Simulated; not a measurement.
**Te₂As: a bulk modulus from differences**

It was reached by relaxing an invented guess, and it needn't be the stable form of this composition.

The calculation used an electronic-structure code, DFT PBE, scalar-relativistic, plane waves, PAW. Cutoff 420 eV, Γ-centred 8×8×4 mesh (6-atom cell), Gaussian smearing of 0.10 eV, no spin polarisation.

```yaml
crystal:
  lattice:
    - [5.78130, -2.08963, 0.00000]
    - [5.78130, 2.08963, 0.00000]
    - [-5.44168, 0.00000, 7.55778]
  atoms:
    - { symbol: Te, position: [0.57434, 0.57434, 0.42308] }
    - { symbol: Te, position: [0.42566, 0.42566, 0.57692] }
    - { symbol: Te, position: [0.31059, 0.31059, 0.87023] }
    - { symbol: Te, position: [0.68941, 0.68941, 0.12977] }
    - { symbol: As, position: [0.06994, 0.06994, 0.84639] }
    - { symbol: As, position: [0.93006, 0.93006, 0.15361] }
```

The cell was set to several volumes, with shape and atoms relaxed at each where symmetry leaves them free. Pressure is positive in compression, and energies count from the lowest row. No row has a gap on its mesh.

```tsv
row	V (Å³/atom)	P (GPa)	ΔE (meV/atom)
1	26.782	4.08	38.6
2	27.695	?	?
3	28.609	1.54	7.9
4	29.522	0.67	1.8
5	30.435	0.00	0.0
6	31.348	-0.47	1.3
7	32.261	-0.79	4.8
8	33.478	-1.01	11.6
```

Task: Find B = −V·ΔP/ΔV from rows 4 and 6 and from rows 1 and 3, and from the two its slope B′ and its value B0 at zero pressure.

Result: Rows 4 and 6 give −(29.522 + 31.348)/2 × (-0.47 − (0.67))/(31.348 − 29.522) = 19.0 GPa at a mean pressure of 0.10 GPa. Rows 1 and 3 give −(26.782 + 28.609)/2 × (1.54 − (4.08))/(28.609 − 26.782) = 38.5 GPa at a mean pressure of 2.81 GPa. So B′ = (38.5 − 19.0)/(2.81 − (0.10)) = 7.20 and B0 = 19.0 − 7.20 × (0.10) = 18.3 GPa. A third-order Birch–Murnaghan fit to all the energies gives B0 = 17.7 GPa and B′ = 9.8.

Task: Estimate the pressure and energy of row 2.

Result: From row 5, V0 = 30.435 × (1 + (0.00)/18.3) = 30.435 Å³/atom. Murnaghan's form P = (B0/B′)·[(V0/V)^B′ − 1] gives (18.3/7.20) × [(30.435/27.695)^7.20 − 1] = 2.47 GPa; the computed pressure is 2.66 GPa, so the estimate is off by -0.19 GPa. The work of compression from row 3, with the mean of the two pressures, gives ΔE = 7.9 + (2.47 + 1.54)/2 × (28.609 − 27.695)/160.2 × 1000 = 19.3 meV/atom (1 eV/Å³ = 160.2 GPa); the computed value is 19.6 meV/atom.

Weakly bound directions are ill-defined at this level, which has no dispersion term. Spin–orbit coupling, which can matter for Te, is left out. All volumes keep the k mesh of the relaxed cell. A later test with randomly moved atoms came back to the same energy, though modes that don't fit the test's cell weren't probed.

Wall time of the runs with 6 atoms in the input, where recorded: PBE fixed-volume relaxation (7 runs), 3.2 to 4.9 min each; PBE cell relaxation (2 runs), 3.1 to 5.5 min each. They ran on one thread of Intel Xeon at 2.7 GHz. Launch command: `dft run input.yaml --threads 1 --pin off --max-ram 2560MiB --backend cpu --events-out ev --progress --plain --runs-dir out`. This isn't a like-for-like benchmark. The hosts were shared, and the program was a development build.
